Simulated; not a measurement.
**From a trial cell to the properties of LaOF in the PbFCl-type structure**

Method: HSE06, scalar-relativistic; no spin polarisation; PAW, 420 eV, Γ-centred 4×4×4 mesh, 0.05 eV Gaussian smearing. The datasets are the program's generated set soft_2.

The Crystallography Open Database holds a cell of this formula and space group, from which this one stands far in volume, proportions or bonds. The database's entry of this formula in the relaxed cell's space group, P4/nmm, has axes of 4.085 × 4.085 × 5.830 Å and 16.21 Å³/atom (2015), the relaxed one 4.018 × 4.018 × 5.994 Å and 16.13.

Starting cell:

```xyz
6
Lattice="3.8195 0.0000 0.0000 0.0000 3.8195 0.0000 0.0000 0.0000 6.7338" Properties=species:S:1:pos:R:3 pbc="T T T"
La    1.9097    0.0000    1.3858
La    0.0000    1.9097    5.3480
O     0.0000    0.0000    0.0000
O     1.9097    1.9097    0.0000
F     1.9097    0.0000    4.3750
F     0.0000    1.9097    2.3589
```

The steps in volume:

| run | level | k-mesh | kind | V (Å³/atom) | P (GPa) | E − E(final) (meV/atom) | gap on the mesh (eV) |
| --- | --- | --- | --- | --- | --- | --- | --- |
| 1 | PBE | 6×6×4 | cell and atoms relaxed | 16.36 | 0.1 | – | 4.42 |
| 2 | HSE06 | 4×4×4 | fixed cell | 16.36 | -2.1 | 1.9 | 6.21 |
| 3 | HSE06 | 4×4×4 | shape and atoms relaxed, volume fixed | 16.13 | -0.3 | 0.0 | 6.33 |

At this volume the pressure is -0.29 GPa; it isn't quite the equilibrium of this level of theory.

The final structure (symmetry read at 0.01 Å). The structure is tetragonal, space group P4/nmm (No. 129). The conventional cell has a = 4.018 Å, b = 4.018 Å, c = 5.994 Å, α = 90.00°, β = 90.00°, γ = 90.00°. La (site symmetry 4mm) is surrounded by 4 O at 2.35 Å and 1 F at 2.42 Å. O (site symmetry -4m2) has 4 La at 2.35 Å as nearest neighbours. F (site symmetry 4mm) has 1 La at 2.42 Å as nearest neighbours. (Shells end 15 % past the nearest neighbour.)

At the final geometry the gap, band path included, is 6.33 eV. The equation of state gives B0 = 77 GPa and B0′ = 5.3. The runs in the table took roughly 13 core-minutes.

**Reading the result.**

Formal charges La³⁺, O²⁻, F⁻ balance and leave closed shells on every ion, so a band insulator is expected, and the gap is 6.33 eV.

Within 0.6 eV of the edges the projected states are 84 % O 2p at the top of the valence band and 36 % La 5d at the bottom of the conduction band. The conduction edge mixes several shells, so no single label fits the gap.

These numbers lack spin–orbit coupling. Pressures of hybrids are less tightly converged.

Hardware used for the timed run behind this: 4 threads of AMD EPYC 7R43 (Zen 3). The host was shared with other jobs. The program was a development build.
